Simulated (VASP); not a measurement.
Set up this calculation in VASP 6.6.1, as the native input.

* Task: single point
* Functional: PBE
* Potentials or basis: VASP PAW PBE potentials, release 64 (Fe, O, Bi_d)
* Cutoff: 520 eV
* k mesh: 6 × 6 × 6
* Occupations: fermi-dirac, width 0.1 eV
* Spin: no spin polarisation
* Hubbard terms: Fe d U = 3.11 eV
* Dipole correction: no
* Further INCAR settings: ALGO = Fast; EDIFF = 1e-06; NBANDS = 28

The structure of FeBiO3 lies in POSCAR:

```
FeBiO3
1.0
    3.8920952100      0.0000000000      0.0000000000
    0.0000000000      3.8920952100      0.0000000000
    0.0000000000      0.0000000000      3.8920952100
Fe O Bi
1 3 1
Direct
    0.0000000000      0.0000000000      0.0000000000
    0.5000000000      0.0000000000      0.0000000000
    0.0000000000      0.5000000000      0.0000000000
    0.0000000000      0.0000000000      0.5000000000
    0.5000000000      0.5000000000      0.5000000000
```

The cell was built by a generator and needn't be a form met in nature.

One way to write it, as run:

INCAR

```
SYSTEM = FeBiO3
PREC = Accurate ; ENCUT = 520
EDIFF = 1E-6 ; ISMEAR = -1
SIGMA = 0.1 ; LREAL = .FALSE.
LASPH = .TRUE. ; NELM = 150
ALGO = Fast ; ISIF = 2
LWAVE = .FALSE. ; LCHARG = .FALSE.
LMAXMIX = 4 ; LDAU = .TRUE.
LDAUTYPE = 2 ; LDAUL = 2 -1 -1
LDAUU = 3.11 0 0 ; LDAUJ = 0 0 0
LDAUPRINT = 1 ; GGA = PE
NBANDS = 28
```

KPOINTS

```
Automatic mesh
0
G
  6 6 6
  0 0 0
```

Potentials or basis: VASP PAW PBE potentials, release 64 (Fe, O, Bi_d).

Launch:

```console
$ cat potpaw_PBE.64/Fe/POTCAR potpaw_PBE.64/O/POTCAR potpaw_PBE.64/Bi_d/POTCAR > POTCAR
$ mpirun -np 1 vasp_std > vasp.out
```

Results of the run:

| Quantity | Value |
| --- | --- |
| Pressure | -10.1 GPa |
| Band gap on the k mesh | none (metal or under the smearing width) |

Caveat: spin-orbit coupling is left out, which moves the levels of the heavy elements; an odd number of electrons without spin polarisation forces a metal; a magnetic or distorted state may lie lower; the run has no spin polarisation; U without spin polarisation on a metal has little footing.

It took 27 s on 1 thread of AMD EPYC 9R45 (Zen 5), with other jobs on the host, peak memory 0.15 GiB.
